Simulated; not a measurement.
A plane-wave DFT run (scalar-relativistic PAW potentials unless the input names others): input and command.

```yaml
crystal:
  lattice:
    - [0.0, 1.49896403, 1.49896403]
    - [1.49896403, 0.0, 1.49896403]
    - [1.49896403, 1.49896403, 0.0]
  atoms:
    - { symbol: Ca, position: [0.0, 0.0, 0.0] }
    - { symbol: C, position: [0.25, 0.25, 0.25] }
    - { symbol: C, position: [0.75, 0.75, 0.75] }
basis:
  ecutwfc: 420
kpoints:
  mp_grid: { grid: [14, 14, 14] }
hamiltonian:
  xc: pbe
scf:
  occupations: { method: gaussian, width: 0.1 }
  max_iter: 60
output:
  forces: true
  eigenvalues: true
  stress: true
```

```bash
dft run input.yaml --threads 1 --pin off --max-ram 2560MiB --backend cpu --events-out ev --progress --plain --runs-dir out
```

Abridged log:
```
Pseudopotentials: kind: paw
Pseudopotential: Ca, paw, valence charge 10, recommended cutoff 420 eV (normal)
Pseudopotential: C, paw, valence charge 4, recommended cutoff 420 eV (normal)
Functional definition: PBE
Crystal: 3 atoms, lattice volume = 6.736 Å³
Basis set: ecut = 420 eV, 137 PW (Γ), exchange–correlation on 30×30×30 points (8 copies of the dense FFT grid, shifted against one another)
Bands: 13, of which v1, the nominal top of the filled ones, is band 9 counted from 1 (8 counted from 0)
Symmetry: 48 space group operations
Space group: Fm-3m (ITA 225), of the structure as read, at distance tolerance 1.9e-5 Å
k-points: 104 of 2744
Initial density: superposition of atomic densities (neutral atoms: chi_scale 0, normalization atom), corrected by the library's trained network
Initial wavefunctions: pseudopotential atomic-orbital guess
Functional: x = pbe(κ = 0.804, μ = 0.21951497), c = pbe(β = 0.06672455)
SCF iter   1: F=—  HF=-2220.162827 eV  |F-HF|=—  |Δ(HF+E_count)|=         —  Δρ=5.40e-1  dr2=1.01e1  ethr=1.77e-3  ⟨swp⟩=6.3  Hψ=22487  notcnv=0  defer=47
automatic band count: the SCF goes on with 17 bands, as 13 were too few: the levels above may hold too much charge
SCF iter   2: F=—  HF=-2217.311730 eV  |F-HF|=—  |Δ(HF+E_count)|=    2.85e0  Δρ=1.26e-1  dr2=2.26e-1  ethr=1.77e-3  ⟨swp⟩=4.2  Hψ=5304  notcnv=0  defer=259
SCF iter   3: F=—  HF=-2217.263013 eV  |F-HF|=—  |Δ(HF+E_count)|=   4.87e-2  Δρ=6.85e-2  dr2=9.72e-2  ethr=1.25e-3  ⟨swp⟩=3.7  Hψ=3811  notcnv=0  defer=258
SCF iter   4: F=—  HF=-2217.268899 eV  |F-HF|=—  |Δ(HF+E_count)|=   5.89e-3  Δρ=7.87e-3  dr2=1.76e-3  ethr=5.40e-4  ⟨swp⟩=2.4  Hψ=3152  notcnv=0  defer=258
SCF iter   5: F=—  HF=-2217.268930 eV  |F-HF|=—  |Δ(HF+E_count)|=   3.13e-5  Δρ=1.15e-3  dr2=2.93e-5  ethr=9.79e-6  ⟨swp⟩=2.7  Hψ=2609  notcnv=0  defer=258
SCF iter   6: F=—  HF=-2217.268937 eV  |F-HF|=—  |Δ(HF+E_count)|=   6.61e-6  Δρ=1.83e-4  dr2=9.67e-7  ethr=1.63e-7  ⟨swp⟩=2.3  Hψ=2634  notcnv=0  defer=258
SCF iter   7: F=-2217.268937 eV  HF=-2217.268937 eV  |F-HF|=1.27e-8  |Δ(HF+E_count)|=   2.21e-7  Δρ=2.33e-5  dr2=1.94e-8  ethr=5.56e-10  ⟨swp⟩=13.2  Hψ=11728  notcnv=0
SCF 1 converged in 7 iterations: F = -2217.268937 eV  dr2 = 1.94e-8
SCF converged after 7 iterations
Free energy (F): -2217.268937 eV
Harris-Foulkes:  -2217.268937 eV  (|F-HF|=1.27e-8)
Internal energy: -2217.265465 eV  (E = F + TS)
E sigma→0 (E₀):  -2217.267201 eV
Entropy (-TS):   -0.003472 eV (-1.157 meV/atom)
Fermi energy:    60.413078 eV
--- Forces (eV/Å), atoms counted from 1 ---
  atom   1  Ca     0.00000000     0.00000000     0.00000000
  atom   2  C      0.00000000     0.00000000     0.00000000
  atom   3  C      0.00000000     0.00000000     0.00000000
--- Stress (GPa, compression-positive) ---
     3488.152597       0.000000       0.000000
        0.000000    3488.152597       0.000000
        0.000000       0.000000    3488.152597
  P = ⅓ Tr σ = 3488.1526 GPa (34881.526 kbar)
```

Problem. The run was meant for a cell not far from equilibrium. Find the fault.

Solution. The fault is a lattice far too small (lattice vectors times 0.529). Setting it back cures it. The run converged all the same, with an energy at zero smearing 31.3 eV/atom above the reference's, pressure 3488.15 GPa, largest force 0.000 eV/Å, no gap on the mesh, so convergence alone doesn't show that an input is right. A reference run of the cell with lattice vectors 0.0000 2.8326 2.8326; 2.8326 0.0000 2.8326; 2.8326 2.8326 0.0000 Å and the atoms in their places converged, and the end of its own relaxation has pressure 0.00 GPa, largest force 0.000 eV/Å, no gap on the mesh.

Time: 0.92 s on 1 thread of INTEL(R) XEON(R) PLATINUM 8581C CPU @ 2.30GHz (Emerald Rapids), on a shared host, peak memory 0.31 GiB.